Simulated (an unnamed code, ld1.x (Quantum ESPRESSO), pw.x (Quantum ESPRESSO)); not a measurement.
## Ti: does the TM potential hold in the solid?

* Element: titanium
* Generator: ld1.x (Quantum ESPRESSO) 7.5
* Type: norm-conserving Troullier–Martins (Kleinman–Bylander form)
* Functional: LDA (PW92)
* Relativity: scalar-relativistic
* Frozen core: [Ar]
* Valence charge: 4
* Reference configuration: 3d2 4s2 4p0
* Partial waves: 4p (bound, empty): rc 2.90 bohr; 3d (bound): rc 2.20 bohr; 4s (bound): rc 2.60 bohr
* Local potential: the s channel
* Core correction: Bessel-smoothed model core inside 1.30 bohr

Crystal test: bcc Ti in pw.x 7.5, no spin, 15³ k-points, Fermi–Dirac smearing 0.01 Ry, cutoffs 70/280 Ry. The reference is all-electron LAPW (unnamed code) with the same functional, mesh and smearing; V0 and B0 come from Birch–Murnaghan fits to the pressures at five volumes. Errors are pseudo minus all-electron; Δ is the rms difference of the E(V) curves that follow from these fits, minima aligned, over ±6 % about the mean V0. Mesh and smearing are coarse, so the numbers serve the comparison and aren't converged zero-temperature values; the lattice is a test structure that the element need not adopt.

```tsv
V (Å³/atom)	P all-electron (GPa)	P pseudo (GPa)
15.124	6.96	20.37
15.522	3.47	15.70
15.920	0.34	11.50
16.318	-2.48	7.73
16.716	-5.00	4.34
```

All-electron: a0 = 3.173 Å (V0 = 15.97 Å³/atom), B0 = 117.6 GPa.

Pseudopotential: mean pressure error (GPa): +11.27. The pressure does not cross zero within the volumes sampled, so no fit is given. The largest radius (2.90 bohr) exceeds half the bond length (2.59 bohr), so the spheres overlap, which is one possible source of error among others. This is a poor potential for the solid.

Task: At the middle volume, how do free energy and pressure move when the wave cutoff is lowered (ecutrho kept at four times it)?

Result:

| cutoff (Ry) | shift of F (meV/atom) | shift of P (GPa) |
| --- | --- | --- |
| 32 | +1888.8 | -77.17 |
| 42 | +197.4 | -13.79 |
| 56 | +2.2 | -0.32 |

The run at the middle volume (120 k-points, 7 iterations) took about 10 s on one core of a shared host (Neoverse-V2, 96 threads, 742 GiB, load 58).
